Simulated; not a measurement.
Input

```yaml
crystal:
  lattice:
    - [5.4892488382, 0.0, 0.0]
    - [-2.7446244191, 4.7538289416, 0.0]
    - [0.0, 0.0, 3.2886074452]
  atoms:
    - { symbol: La, position: [1.0, 1.0, 0.0] }
    - { symbol: La, position: [0.3333333333, 0.6666666667, 0.5] }
    - { symbol: La, position: [0.6666666667, 0.3333333333, 0.5] }
hamiltonian:
  xc: lda
  pseudopotentials:
    kind: paw
    paw:
      La: "pseudopotentials/La.paw"
basis:
  ecutwfc: 420
  fft_grid_basis: typed
kpoints:
  mp_grid: { grid: [7, 7, 10], shift: [0, 0, 0] }
magnetization:
  spin_polarized: false
scf:
  occupations: { method: fermi_dirac, width: 0.1 }
  lower_state_search: "off"
output:
  stress: true
  write_density: true
  write_potential: true
  elf: true
  volumetric_format: npy
```

Terminal output

```
Warning: the record states the generating functional pbe (its physics header spells it `PBE`), which answers neither for hamiltonian.xc's functional nor for the lda family's — results may be inconsistent (PPs are generated against a specific XC)
Engine: dft, aarch64-unknown-linux-gnu
Pseudopotentials: kind: paw
Pseudopotential: La, paw, valence charge 11, recommended cutoff 420 eV (normal) 
Functional definition: SPW92
  exchange = slater_x
  correlation = pw_c
Crystal: 3 atoms, lattice volume = 85.816 Å³
Basis set: ecut = 420 eV, 1697 PW (Γ)
Bands: 21, of which v1, the nominal top of the filled ones, is band 17 counted from 1 (16 counted from 0)
Symmetry: 24 space group operations
Space group: P6/mmm (ITA 191), of the structure as read, at distance tolerance 4.4e-5 Å
k-points: 48 of 490
Non-local potential: La, projectors of the file, l = 0: 3, l = 1: 2, l = 2: 2, l = 3: 3
PAW form: soft (Blöchl's): semilocal exchange-correlation on the pseudo side does not see the compensation charge
PAW frozen core: La, regenerated for the run's functional, and the local potential with it (the file was generated under x = pbe(κ = 0.804, μ = 0.2195149727645171), c = pbe(β = 0.06672455060314922))
PAW one-centre angular grid: La, 590 points (default); XC on 64 Gauss nodes
Initial density: superposition of atomic densities (neutral atoms: chi_scale 0, normalization atom), corrected by the library's trained network
Initial wavefunctions: pseudopotential atomic-orbital guess
Functional: x = slater, c = lda
SCF iter   1: F=—  HF=-18228.258225 eV  |F-HF|=—  |Δ(HF+E_count)|=         —  Δρ=5.32e-3  dr2=1.42e-2  ethr=1.77e-3  ⟨swp⟩=4.8  Hψ=4769  notcnv=0
SCF iter   2: F=—  HF=-18228.256197 eV  |F-HF|=—  |Δ(HF+E_count)|=   2.03e-3  Δρ=2.90e-3  dr2=4.47e-3  ethr=4.32e-5  ⟨swp⟩=2.9  Hψ=2470  notcnv=0
SCF iter   3: F=—  HF=-18228.255863 eV  |F-HF|=—  |Δ(HF+E_count)|=   3.34e-4  Δρ=4.83e-4  dr2=1.84e-4  ethr=1.36e-5  ⟨swp⟩=2.3  Hψ=1381  notcnv=0
SCF iter   4: F=—  HF=-18228.255845 eV  |F-HF|=—  |Δ(HF+E_count)|=   1.80e-5  Δρ=1.00e-4  dr2=1.15e-5  ethr=5.57e-7  ⟨swp⟩=2.2  Hψ=1372  notcnv=0
SCF iter   5: F=—  HF=-18228.255844 eV  |F-HF|=—  |Δ(HF+E_count)|=   8.62e-7  Δρ=3.05e-5  dr2=6.80e-7  ethr=3.48e-8  ⟨swp⟩=2.0  Hψ=1588  notcnv=0
SCF iter   6: F=-18228.255844 eV  HF=-18228.255844 eV  |F-HF|=5.64e-9  |Δ(HF+E_count)|=   4.29e-8  Δρ=4.57e-6  dr2=1.92e-8  ethr=3.03e-10  ⟨swp⟩=12.2  Hψ=8335  notcnv=0
SCF 1 converged in 6 iterations: F = -18228.255844 eV  dr2 = 1.92e-8
SCF converged after 6 iterations
Free energy (F): -18228.255844 eV
Harris-Foulkes:  -18228.255844 eV  (|F-HF|=5.64e-9)
Internal energy: -18228.122265 eV  (E = F + TS)
E sigma→0 (E₀):  -18228.189054 eV
Entropy (-TS):   -0.133579 eV (-44.526 meV/atom)
Fermi energy:    14.491931 eV
--- Per-component energies (eV) ---
  E_band       = -14.231486
  E_kinetic    = 595.790088
  E_local      = -752.163671  (includes V_loc(G=0)·N_el)
  E_nonlocal   = 297.296136
  E_hartree    = 247.903884
  E_xc         = -422.022683
  E_vxc        = -451.458913  (∫ρ·V_xc dr)
  E_paw        = -15731.464956  (= ΣΔE_a)
  E_vpaw       = -199.500448  (= ΣTr[D̂ρ^β])
  E_aug_tail   = -0.000001  (compensation charges beyond the density's cutoff)
  E_ewald      = -2464.429212
  E_core_change = 0.968149  (= ΣΔE_core)
  E_smearing   = -0.133579  (= −TS)
  E_closure    = -0.000000  (closes the sum)
  Σ components = -18228.255844   (vs F -18228.255844, Δ=0.00e0)
--- Stress (GPa, compression-positive) ---
        4.578487      -0.000000       0.000000
       -0.000000       4.578487       0.000000
        0.000000       0.000000       4.610956
  P = ⅓ Tr σ = 4.5893 GPa (45.893 kbar)
--- Band table (eV; the first three rows and the last of 48) ---
  k-point 0: bands = ["-18.3012", "-17.7127", "-17.5965", "-2.6528", "-2.6528", "-2.1879", "-2.1879", "-0.9815", "-0.3377", "-0.3377", "-0.3090", "-0.2907", "11.6973", "12.4968", "14.9488", "15.3643", "15.3643", "15.4962", "15.5642", "15.5642", "16.0230"]
  k-point 1: bands = ["-18.2679", "-17.6969", "-17.5726", "-2.6213", "-2.6213", "-2.1328", "-2.1328", "-1.2109", "-0.5463", "-0.5258", "-0.3519", "-0.3519", "12.0202", "12.9496", "14.7923", "14.7923", "15.2312", "15.2312", "15.3848", "15.6876", "16.0517"]
  k-point 2: bands = ["-18.1774", "-17.6570", "-17.5092", "-2.5374", "-2.5374", "-1.9769", "-1.9769", "-1.7598", "-1.1657", "-1.0559", "-0.4004", "-0.4004", "12.7504", "13.7618", "13.7618", "14.1406", "14.5433", "14.5433", "16.0967", "16.1315", "16.2865"]
  k-point 47: bands = ["-17.6800", "-17.5757", "-17.5744", "-3.1889", "-2.8855", "-2.6893", "-1.9168", "-1.7001", "-1.2634", "-1.2388", "-1.1353", "-0.3410", "11.8660", "13.4104", "13.7824", "14.0324", "14.2602", "14.6705", "15.1425", "15.2049", "15.5110"]
```

The run behind this (3 atoms in its input) took 4.6 s of wall time on 2 threads (processor not recorded). The program was a development build.
